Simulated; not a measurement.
## Is this TiRu3O8 structure a true minimum?

The structure comes from a generated guess, relaxed at this level; another structure or a mixture of phases may lie lower.

All numbers below come from an electronic-structure code, DFT PBE, scalar-relativistic, plane waves, PAW. Cutoff 420 eV; k points 8×8×6 on the computed 12-atom cell (Γ-centred); Gaussian smearing, width 0.10 eV; no spin polarisation.

The cell below (12 atoms, space group Cmmm (No. 65)) is relaxed within its symmetry.

```yaml
crystal:
  lattice:
    - [3.26465, -3.28099, 0.00000]
    - [3.26465, 3.28099, 0.00000]
    - [0.00000, 0.00000, 5.99994]
  atoms:
    - { symbol: Ti, position: [0.00000, 0.00000, 0.00000] }
    - { symbol: Ru, position: [0.00000, 0.00000, 0.50000] }
    - { symbol: Ru, position: [0.50000, 0.50000, 0.25782] }
    - { symbol: Ru, position: [0.50000, 0.50000, 0.74218] }
    - { symbol: O, position: [0.68906, 0.68906, 0.00000] }
    - { symbol: O, position: [0.70667, 0.70667, 0.50000] }
    - { symbol: O, position: [0.80073, 0.19927, 0.24555] }
    - { symbol: O, position: [0.80073, 0.19927, 0.75445] }
    - { symbol: O, position: [0.31094, 0.31094, 0.00000] }
    - { symbol: O, position: [0.29333, 0.29333, 0.50000] }
    - { symbol: O, position: [0.19927, 0.80073, 0.24555] }
    - { symbol: O, position: [0.19927, 0.80073, 0.75445] }
```

For the test it was strained at random (σ = 1.5 % a component), the atoms were moved at random (σ = 0.15 Å), and all was relaxed again on a coarse 6×6×4 mesh (in the run’s order of axes) with 0.20 eV smearing, with no symmetry imposed.

Question: Is the structure stable against such a distortion?

Answer: It returns, within 1 meV/atom of the unmoved cell on that mesh and with the same symmetry when read at 0.1 Å. So it is stable against the distortions that fit this cell and that this random move excites. Modes that don't fit the cell aren't tested.

Wall times with 12 atoms in the input, where recorded: PBE single point, 5.6 s; PBE cell relaxation (2 runs), 99 s to 5.3 min each. They ran on 4 threads of Arm Neoverse V1. Launch command: `dft run input.yaml --threads 4 --pin off --max-ram 8192MiB --backend cpu --events-out ev --progress --plain --runs-dir out`. The times give a sense of scale, and aren't a controlled comparison. The hosts were shared, so the times are rough. The program was a development build.
